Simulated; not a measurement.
## Structure relaxation of NbB₂

The calculation used an electronic-structure code, DFT PBE, scalar-relativistic, plane waves, PAW. Cutoff 420 eV, Γ-centred k mesh, Gaussian smearing, no spin polarisation in the final step.

The start is a random cell of NbB₂ with space group P4_2cm (No. 101), drawn with lower limits on the distances.

```xyz
6
Lattice="4.1462 0.0000 0.0000 0.0000 4.1462 0.0000 0.0000 0.0000 3.9353" Properties=species:S:1:pos:R:3 pbc="T T T"
Nb    2.0731    2.0731    0.1836
Nb    2.0731    2.0731    2.1512
B     0.4389    0.4389    1.3118
B     3.7073    3.7073    1.3118
B     3.7073    0.4389    3.2794
B     0.4389    3.7073    3.2794
```

Steps on the 4×4×4 mesh (6 atoms). 12 of 23 steps are shown, and the free energy counts from the last. Trial steps that were taken back and renewals of the plane-wave basis can be among the rows.

| step | ΔF (meV/atom) | V (Å³/atom) | P (GPa) | largest force component (eV/Å) |
| --- | --- | --- | --- | --- |
| 1 | 2526.6 | 11.28 | 77.55 | 13.679 |
| 3 | 1030.3 | 12.30 | 19.17 | 2.734 |
| 5 | 570.6 | 11.87 | 9.74 | 0.834 |
| 7 | 428.5 | 12.18 | 2.02 | 0.260 |
| 9 | 342.0 | 12.00 | 0.88 | 0.293 |
| 11 | 305.3 | 11.75 | -2.61 | 0.122 |
| 13 | 298.6 | 11.45 | 0.06 | 0.165 |
| 15 | 297.9 | 11.44 | -0.47 | 0.027 |
| 17 | 127.0 | 11.42 | 9.85 | 0.029 |
| 19 | 29.9 | 11.51 | 4.72 | 0.132 |
| 21 | 1.6 | 11.62 | -0.02 | 0.108 |
| 23 | 0.0 | 11.61 | 0.23 | 0.017 |

A final relaxation ran on a 12×12×6 mesh. The relaxed crystal, P4_2/mcm (No. 132):

```
Nb B
1.0
     3.24544    0.00000    0.00000
     0.00000    3.24544    0.00000
     0.00000    0.00000    6.60786
Nb B
2 4
Direct
  0.50000 0.50000 0.75000
  0.50000 0.50000 0.25000
  0.17212 0.17212 0.00000
  0.82788 0.82788 0.00000
  0.82788 0.17212 0.50000
  0.17212 0.82788 0.50000
```

```
Volume per atom          : 11.60 Å³
Density                  : 5.46 g/cm³
Energy over the elements : 0.48 eV/atom
Gap on the 12×12×6 mesh  : 0 eV (a metal)
```

Formation energies are uncorrected and refer to the elements' standard structures at the same level.

The final run used a 12×12×6 mesh on its 6-atom cell and 0.10 eV smearing. The k mesh leaves about 4 meV/atom of noise in metals.

A structure relaxed within its symmetry needn't be a true minimum.

Cost: 3 runs of about 4.1 core-minutes in all, on Arm Neoverse N1 (shared hosts).